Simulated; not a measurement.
Level of theory: DFT PBE, scalar-relativistic, plane waves, PAW. All cells share a 420 eV cutoff and Γ-centred k meshes spaced at most about 0.3 Å⁻¹ (about 0.25 or finer for metals, 2π included). No spin polarisation.

Each guess is relaxed in cell and atoms at zero pressure, on a coarse mesh first where it starts far from rest and then on a converged one. The steps can't lower the symmetry of the start, but it can rise. Energies are static (0 K, no zero-point motion).

Two unrelaxed guesses for Si₅Sn:

A.

```
CELL_PARAMETERS angstrom
2.92604 0.00000 0.00000
-1.46302 2.53402 0.00000
0.00000 0.00000 14.03329
ATOMIC_POSITIONS crystal
Si 0.33333 0.66667 0.66667
Si 0.33333 0.66667 0.00000
Si 0.33333 0.66667 0.33333
Si 0.66667 0.33333 0.83333
Si 0.66667 0.33333 0.16667
Sn 0.66667 0.33333 0.50000
```

B.

```
CELL_PARAMETERS angstrom
2.90539 0.00000 0.00000
0.00000 4.10884 0.00000
0.00000 0.00000 8.71617
ATOMIC_POSITIONS crystal
Si 0.00000 0.00000 0.00000
Si 0.50000 0.50000 0.16667
Si 0.00000 0.00000 0.33333
Si 0.00000 0.00000 0.66667
Si 0.50000 0.50000 0.83333
Sn 0.50000 0.50000 0.50000
```

**Question.** Do they relax into the same structure? If not, which is lower?

**Answer.** No. A ends lower, by 73 meV/atom. A: P-6m2 at 17.3 Å³/atom → P-6m2 at 18.7 Å³/atom; B: Pmmm at 17.3 Å³/atom → Pmmm at 17.1 Å³/atom. Counting Si atoms around Sn (those within 1.25 times the shortest such distance or 1.15 times the sum of covalent radii; a plus sign parts nearer from farther groups; the shortest distance is added where it is long for a bond), the end of A has Sn 6+2 from 3.0 Å and the end of B has Sn 10 from 3.2 Å. End of A. Conventional cell: a = 3.565 Å, c = 10.177 Å. Si on a site of symmetry 3m has 3 Si at 2.43 Å, 3 Si at 2.62 Å, 1 Si at 3.24 Å and 1 Sn at 3.47 Å; Si on a second site of symmetry 3m is surrounded by 3 Si at 2.43 Å, 1 Si at 2.91 Å and 3 Sn at 3.00 Å; around Sn lie 6 Si at 3.00 Å, 2 Si at 3.47 Å and 6 Sn at 3.57 Å; 1 more site not described. End of B. Conventional cell: a = 3.307 Å, b = 3.365 Å, c = 9.199 Å. Si on a site of symmetry mm2 is surrounded by 5 Si at 2.49–2.62 Å and 4 Sn at 3.16 Å; around Si on a second site of symmetry mm2 lie 9 Si at 2.62–2.71 Å, 1 Sn at 3.26 Å and 4 Si at 3.31–3.36 Å; Sn is surrounded by 10 Si at 3.16–3.26 Å and 4 Sn at 3.31–3.36 Å; 1 more site not described.

Ends held by symmetry can be saddle points. Neither end is the lowest form computed: that has space group P-3m1 (No. 164) and lies 47 meV/atom below the better end. Even the lowest of the cells shown lies +0.37 eV/atom against the elements. Some types were kept out of the candidates beforehand, so the set may lack a known form.
